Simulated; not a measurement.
**ThMg2 (MgCu2 type): equation of state**

How stiff is ThMg2 (MgCu2 type)? Energies and pressures are computed at volumes on both sides of the relaxed cell and fitted.

Program: an electronic-structure code. Level of theory: DFT PBE, scalar-relativistic, plane waves, PAW. These are calculated values, not measurements.

2 further runs of the same task are left out: 2 set aside as unsound or not needed.

## Step 1: The starting structure

Symmetry: Fd-3m, No. 227, cubic system. Conventional cell: a = 8.558 Å, b = 8.558 Å, c = 8.558 Å, α = 90.00°, β = 90.00°, γ = 90.00°. Th (site symmetry -43m) has 12 Mg at 3.55 Å and 4 Th at 3.71 Å as nearest neighbours. Around Mg (site symmetry -3m) lie 6 Mg at 3.03 Å.

As a file:

```xyz
6
Lattice="0.0000 4.2790 4.2790 4.2790 0.0000 4.2790 4.2790 4.2790 0.0000" Properties=species:S:1:pos:R:3 pbc="T T T"
Th    6.4184    6.4184    6.4184
Th    4.2790    4.2790    4.2790
Mg    1.0697    1.0697    1.0697
Mg    1.0697    3.2092    3.2092
Mg    3.2092    1.0697    3.2092
Mg    3.2092    3.2092    1.0697
```

An earlier run at PBE left this cell at 26.115 Å³/atom and -0.01 GPa (6×6×6 mesh).

Volume factors to run: 0.980, 1.020, 0.960, 1.040, 1.070, 1.100.

## Step 2: Scaling the volume by 0.980

The input, input.yaml:

```yaml
crystal:
  lattice:
    - [0.0, 4.2502332932, 4.2502332932]
    - [4.2502332932, 0.0, 4.2502332932]
    - [4.2502332932, 4.2502332932, 0.0]
  atoms:
    - { symbol: Th, position: [0.75, 0.75, 0.75] }
    - { symbol: Th, position: [0.5, 0.5, 0.5] }
    - { symbol: Mg, position: [0.125, 0.125, 0.125] }
    - { symbol: Mg, position: [0.625, 0.125, 0.125] }
    - { symbol: Mg, position: [0.125, 0.625, 0.125] }
    - { symbol: Mg, position: [0.125, 0.125, 0.625] }
basis:
  ecutwfc: 420
  ecutrho_ratio: 4
kpoints:
  mp_grid: { grid: [6, 6, 6] }
hamiltonian:
  xc: pbe
scf:
  occupations: { method: gaussian, width: 0.05 }
output:
  forces: true
  stress: true
  eigenvalues: true
```

Started as:

```bash
> dft run input.yaml --threads 4 --pin off --max-ram 8192MiB --backend cpu --events-out ev --progress --plain --runs-dir out
```

The runs that follow: Scaling the volume by 1.020; Scaling the volume by 0.960; Scaling the volume by 1.040; Volume × 1.070; At 1.100 of the relaxed volume.

Q: Predict the outcome of this session. Wanted: V0; B0; B0′; scatter of the fit.

**Answer**, as computed:

| quantity | value |
| --- | --- |
| V0 | 26.112 Å³/atom |
| B0 | 51 GPa |
| B0′ | 3.8 |
| scatter of the fit | 0.002 meV/atom |

**Reading.** The fitted minimum lies at 26.11 Å³/atom, and the bulk modulus is 51 GPa. One per cent of compression takes about 0.51 GPa. These are values at 0 K without zero-point motion. Spin–orbit coupling is left out, though the cell holds Th; in elements this heavy it can shift levels and gaps by tenths of an eV.

Cost: 7 of the runs behind this (PBE single point; inputs of 6 atoms) needed 2.8 to 25 s of wall time each (median 2.9 s), on 4 threads of Arm Neoverse N1. The hosts were shared, and the program was a development build.
